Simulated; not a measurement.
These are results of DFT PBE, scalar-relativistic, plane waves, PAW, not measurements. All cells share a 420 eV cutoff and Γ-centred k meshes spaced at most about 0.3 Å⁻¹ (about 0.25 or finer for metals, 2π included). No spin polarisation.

Each guess is relaxed in cell and atoms at zero pressure, on a coarse mesh first where it starts far from rest and then on a converged one. The steps can't lower the symmetry of the start, but it can rise. Energies are static (0 K, no zero-point motion).

Two unrelaxed guesses for Sc₂SiF₂:

Guess 1.

```
CELL_PARAMETERS angstrom
3.51272 0.00000 0.00000
-1.75636 3.04210 0.00000
0.00000 0.00000 6.24298
ATOMIC_POSITIONS crystal
Sc 0.33333 0.66667 0.29000
Sc 0.66667 0.33333 0.71000
Si 0.00000 0.00000 0.00000
F 0.33333 0.66667 0.62000
F 0.66667 0.33333 0.38000
```

Guess 2.

```
CELL_PARAMETERS angstrom
4.32682 0.00000 0.00000
0.00000 4.32682 0.00000
0.00000 0.00000 4.12994
ATOMIC_POSITIONS crystal
Sc 0.50000 0.00000 0.18374
Sc 0.00000 0.50000 0.18374
Si 0.00000 0.00000 0.64941
F 0.50000 0.00000 0.67693
F 0.00000 0.50000 0.67693
```

Question: Do they relax into the same structure? If not, which is lower?

Answer: No. Guess 1 ends lower, by 0.56 eV/atom. Guess 1: P-3m1 at 13.3 Å³/atom → P-3m1 at 15.5 Å³/atom; Guess 2: P4mm at 15.5 Å³/atom → P4/mmm at 23.9 Å³/atom. The shortest distance is 2.26 Å (Sc–F) in the end of guess 1 and 2.01 Å (Sc–F) in the end of guess 2. End of guess 1. Conventional cell: a = 3.747 Å, c = 6.383 Å. Sc is surrounded by 4 F at 2.26–2.36 Å and 3 Si at 2.68 Å; Si has 6 Sc at 2.68 Å; around F lie 4 Sc at 2.26–2.36 Å and 3 F at 2.53 Å. End of guess 2. Conventional cell: a = 5.461 Å, c = 4.012 Å. Sc has 2 F at 2.01 Å and 2 Si at 2.73 Å; around Si lie 4 Sc at 2.73 Å; F is surrounded by 2 Sc at 2.01 Å.

Ends held by symmetry can be saddle points. Neither end is the lowest form computed: that has space group I4/mmm (No. 139) and lies 23 meV/atom below the better end. Some structure types and database cells were kept out of the candidates from the start, so a known form may be missing.
